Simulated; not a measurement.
Input

```yaml
crystal:
  lattice:
    - [14.0, 0.0, 0.0]
    - [0.0, 14.4, 0.0]
    - [0.0, 0.0, 14.8]
  atoms:
    - { symbol: Bi, position: [0.5, 0.5, 0.5], spin: 1.0 }
  symmetry: { detect: false, time_reversal: true }
hamiltonian:
  xc: blyp
  pseudopotentials:
    kind: paw
    paw:
      Bi: "pseudopotentials/Bi.paw"
basis:
  ecutwfc: 420
  fft_grid_basis: typed
kpoints:
  mp_grid: { grid: [1, 1, 1], shift: [0, 0, 0] }
magnetization:
  spin_polarized: true
scf:
  occupations: { method: fermi_dirac, width: 0.01 }
output:
  write_density: true
  write_potential: true
  elf: true
  volumetric_format: npy
```

and its output:

```
Engine: dft, aarch64-unknown-linux-gnu
Pseudopotentials: kind: paw
Pseudopotential: Bi, paw, valence charge 15, recommended cutoff 420 eV (normal) 
Functional definition: BLYP
  parameter beta = 0.0042
  parameter a = 0.04918
  parameter b = 0.132
  parameter c = 0.2533
  parameter d = 0.349
  exchange = b88_x(beta = beta)
  correlation = lyp_c(a = a, b = b, c = c, d = d)
Crystal: 1 atoms, lattice volume = 2983.680 Å³
Basis set: ecut = 420 eV, 58327 PW (Γ), exchange–correlation on 192×200×200 points (8 copies of the dense FFT grid, shifted against one another)
Bands: 12, of which v1, the nominal top of the filled ones, is band 8 counted from 1 (7 counted from 0)
Symmetry: 1 space group operations
k-points: 1
Non-local potential: Bi, projectors of the file, l = 0: 2, l = 1: 2, l = 2: 2, l = 3: 2
PAW form: soft (Blöchl's): semilocal exchange-correlation on the pseudo side does not see the compensation charge
PAW frozen core: Bi, regenerated for the run's functional, and the local potential with it (the file was generated under x = pbe(κ = 0.804, μ = 0.2195149727645171), c = pbe(β = 0.06672455060314922))
PAW one-centre angular grid: Bi, 590 points (default); XC on 64 Gauss nodes
Initial density: superposition of atomic densities (neutral atoms: chi_scale 0, normalization atom)
Starting moments: Σ|m| = 1 μB on 1 of 1 site
Initial wavefunctions: pseudopotential atomic-orbital guess
Functional: x = b88, c = lyp
iter 1 solved again at ethr=1.48e-5 eV; its pass at ethr=3.10e-3 eV (dr2=2.23e-3 eV) is discarded
SCF iter   1: F=—  HF=-12422.318639 eV  |F-HF|=—  |Δ(HF+E_count)|=         —  Δρ=4.46e-3 (↑4.46e-3 ↓4.25e-3)  dr2=2.17e-3  dr2_m=5.18e-1  M=3.000 μB ∫|m|=3.000 μB  β_m=1.00  ethr=1.48e-5  ⟨swp⟩=6.0  Hψ=241  notcnv=0
spin=Collinear: Resta preconditioning applied to the charge; magnetization (m = ρ↑ − ρ↓) channel mixes plain (no charge-response kernel on spin).
SCF iter   2: F=—  HF=-12423.068120 eV  |F-HF|=—  |Δ(HF+E_count)|=   7.49e-1  Δρ=3.94e-4 (↑3.94e-4 ↓2.53e-4)  dr2=2.93e-3  dr2_m=2.72e-3  M=3.000 μB ∫|m|=3.000 μB  β_m=1.00  ethr=1.45e-5  ⟨swp⟩=10.0  Hψ=98  notcnv=0  defer=1
SCF iter   3: F=—  HF=-12423.080915 eV  |F-HF|=—  |Δ(HF+E_count)|=   1.28e-2  Δρ=1.23e-4 (↑1.23e-4 ↓4.33e-5)  dr2=1.97e-3  dr2_m=5.05e-5  M=3.000 μB ∫|m|=3.000 μB  β_m=1.00  ethr=1.45e-5  ⟨swp⟩=4.5  Hψ=61  notcnv=0  defer=2
...
SCF iter  12: F=-12423.102331 eV  HF=-12423.102331 eV  |F-HF|=1.46e-11  |Δ(HF+E_count)|=   7.21e-9  Δρ=2.22e-8 (↑2.22e-8 ↓1.65e-8)  dr2=6.38e-12  dr2_m=7.92e-12  M=3.000 μB ∫|m|=3.000 μB  β_m=0.81  ethr=1.03e-10  ⟨swp⟩=6.5  Hψ=86  notcnv=0
SCF iter  13: F=-12423.102331 eV  HF=-12423.102331 eV  |F-HF|=0.00e0  |Δ(HF+E_count)|=   4.92e-9  Δρ=9.09e-9 (↑9.09e-9 ↓4.34e-9)  dr2=5.73e-12  dr2_m=2.76e-13  M=3.000 μB ∫|m|=3.000 μB  ethr=1.00e-12  ⟨swp⟩=1.0  Hψ=70  notcnv=0
SCF 1 converged in 13 iterations: F = -12423.102331 eV  dr2 = 5.73e-12
iteration 13: the least curvature of the free energy that was read at this close is 0.855 (0.988 in the run's own bands): not negative
WARN: The output density's exchange-correlation potential varies sharply where the density is thin. Do not read a vacuum level from v_tot or v_xc, or from such a field of the output density. On a cell that repeats whose density bears no net charge and no dipole along the vacuum's axis use v_es (v_loc + v_h of the components); under efield.dipole_correction with no amplitude use v_es + v_field, which holds any external_charges[].barrier, or the levels of the report's work_function block, which leave it out; under a non-zero efield.amplitude the vacuum is tilted and has no level; on a cell that repeats and bears such a dipole with no correction it is tilted too, and efield.dipole_correction with no amplitude gives each side of its ramp a level where efield: is served; in a cell that repeats whose density bears a net charge (total_charge, or a fill off its count) it is curved and has none; of a slab under crystal.periodic whose density bears no net charge use v_es, which has a level on each side, short of where the two are joined; of another it falls or rises all the way out and has none; of a slab beside external_charges read slab_vacuum_level instead, which it has where they leave it neutral. The grid or the basis barely resolves most such structure, and the values can differ between equally converged runs; as a rule a tighter scf.convergence.dr2_threshold does not remove it. Where the density itself ripples (under the LDA too) a higher basis.ecutwfc lessens it. The files hold the spikes' plane waves up to the density's cutoff. Files: v_tot_of_output_density and the like, and their columns of v_z.tsv (output.write_potential); v_xc_of_output_density and the like, and their columns of v_comp_z.tsv (output.write_potential_components). Measured: with its Gaussian average of σ = 0.25 Å subtracted twice, the exchange-correlation potential is over 0.1 eV at 2766 of the grid points where the equally averaged density (valence and model cores) is under 1e-3 e/Å³, and 0.113 eV at the most among them, at an averaged density of 7.1e-4 e/Å³. The input density's (outcome.potential() and, of a run that writes arrays, v_tot and v_xc) is over 0.1 eV, so measured, at 2772 points of its own thin density, 0.113 eV at the most. See output.write_potential in the manual, Limitations
SCF converged after 13 iterations
Magnetization: 3.0000 μB (9.0000 up, 6.0000 down)
Absolute magnetization: 3.0153 μB (∫|ρ↑−ρ↓|, with the PAW one-centre terms)
Spin contamination: 0.0008 ħ² per cell (⟨S²⟩ above its minimum at these occupations)
Per-site moments (μB) at R_I (Å): [(2.999935442761129, 5.775)]
Free energy (F): -12423.102331 eV
Harris-Foulkes:  -12423.102331 eV  (|F-HF|=0.00e0)
Internal energy: -12423.102331 eV  (E = F + TS)
E sigma→0 (E₀):  -12423.102331 eV
Fermi energy:    -4.063357 eV
--- Per-component energies (eV) ---
  E_band       = -306.195417
  E_kinetic    = 301.877671
  E_local      = -3499.024918  (includes V_loc(G=0)·N_el)
  E_nonlocal   = 555.689786
  E_hartree    = 1378.540030
  E_xc         = -147.203582
  E_vxc        = -138.827060  (∫ρ·V_xc dr)
  E_paw        = -10693.876117  (= ΣΔE_a)
  E_vpaw       = -282.990559  (= ΣTr[D̂ρ^β])
  E_aug_tail   = -0.000514  (compensation charges beyond the density's cutoff)
  E_ewald      = -319.019804
  E_core_change = -0.084883  (= ΣΔE_core)
  E_smearing   = -0.000000  (= −TS)
  E_closure    = 0.000000  (closes the sum)
  Σ components = -12423.102331   (vs F -12423.102331, Δ=0.00e0)
--- Band table (eV) ---
  k-point 0 ↑: bands = ["-26.5540", "-26.5540", "-26.5540", "-26.5540", "-26.5540", "-14.5309", "-4.7157", "-4.7157", "-4.7157", "-0.4976", "0.4291", "0.5509"]
  k-point 0 ↓: bands = ["-26.2834", "-26.2834", "-26.2834", "-26.2834", "-26.2834", "-13.3305", "-3.4111", "-3.4111", "-3.4110", "-0.1231", "0.5579", "0.7691"]
```

Launched by

```sh
dft run input.yaml --threads 4 --pin off --max-ram 8192MiB --backend cpu --events-out ev --progress --plain --runs-dir out
```

On 4 threads of Arm Neoverse V1 (shared host) this took about 35 s of wall time and 130 s of CPU time, with 1.7 GiB at the peak.
